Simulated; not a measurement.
All numbers below come from DFT PBE, scalar-relativistic, plane waves, PAW. Settings: cutoff 420 eV, Γ-centred meshes spaced at most about 0.3 Å⁻¹, and about 0.25 Å⁻¹ or finer for metals (2π included), Gaussian smearing. No spin polarisation.

Temperature and zero-point effects are left out.

Two forms of ZrIn₂Te₂ were relaxed alike.

A.

```cif
data_structure
_symmetry_space_group_name_H-M 'P-3m1'
_symmetry_Int_Tables_number 164
_cell_length_a 3.8832
_cell_length_b 3.8832
_cell_length_c 11.9800
_cell_angle_alpha 90.000
_cell_angle_beta 90.000
_cell_angle_gamma 120.000
_cell_volume 156.44
loop_
_atom_site_label
_atom_site_type_symbol
_atom_site_symmetry_multiplicity
_atom_site_Wyckoff_symbol
_atom_site_fract_x
_atom_site_fract_y
_atom_site_fract_z
_atom_site_occupancy
Zr1 Zr 1 b 0.00000 0.00000 0.50000 1
In1 In 2 c 0.00000 0.00000 0.13129 1
Te1 Te 2 d 0.33333 0.66667 0.34425 1
```

B.

```cif
data_structure
_symmetry_space_group_name_H-M 'R-3m:H'
_symmetry_Int_Tables_number 166
_cell_length_a 3.9337
_cell_length_b 3.9337
_cell_length_c 33.7259
_cell_angle_alpha 90.000
_cell_angle_beta 90.000
_cell_angle_gamma 120.000
_cell_volume 451.96
loop_
_atom_site_label
_atom_site_type_symbol
_atom_site_symmetry_multiplicity
_atom_site_Wyckoff_symbol
_atom_site_fract_x
_atom_site_fract_y
_atom_site_fract_z
_atom_site_occupancy
Zr1 Zr 3 b 0.66667 0.33333 0.83333 1
In1 In 6 c 0.66667 0.33333 0.70334 1
Te1 Te 6 c 0.00000 0.00000 0.77876 1
```

Question: Which would you expect to be lower, and how large is the difference?

Answer: B is lower, by 20 meV/atom. A has space group P-3m1 (No. 164), 31.3 Å³/atom and no gap on its mesh; B has space group R-3m (No. 166), 30.1 Å³/atom and no gap. Counting Te atoms around In and Zr (those within 1.25 times the shortest such distance or 1.15 times the sum of covalent radii, 1.27 where that leaves under three; the shortest distance is added where it exceeds 1.18 times the sum of covalent radii), A and B both have Zr 6, In 3 from 3.4 Å. The denser one is the lower, and pressure would at first widen the difference. Both come from invented guesses. The lowest form computed isn't among them: it has space group R-3m (No. 166), 29.9 Å³/atom and lies 14 meV/atom below the best shown.

The k mesh leaves some 4 meV/atom of noise in the energy of each metallic cell. Spin–orbit coupling, which can matter for Te, is left out. Cells relaxed within their symmetry can be saddle points. Some structure types and database cells were kept out of the candidates from the start, so a known form may be missing.
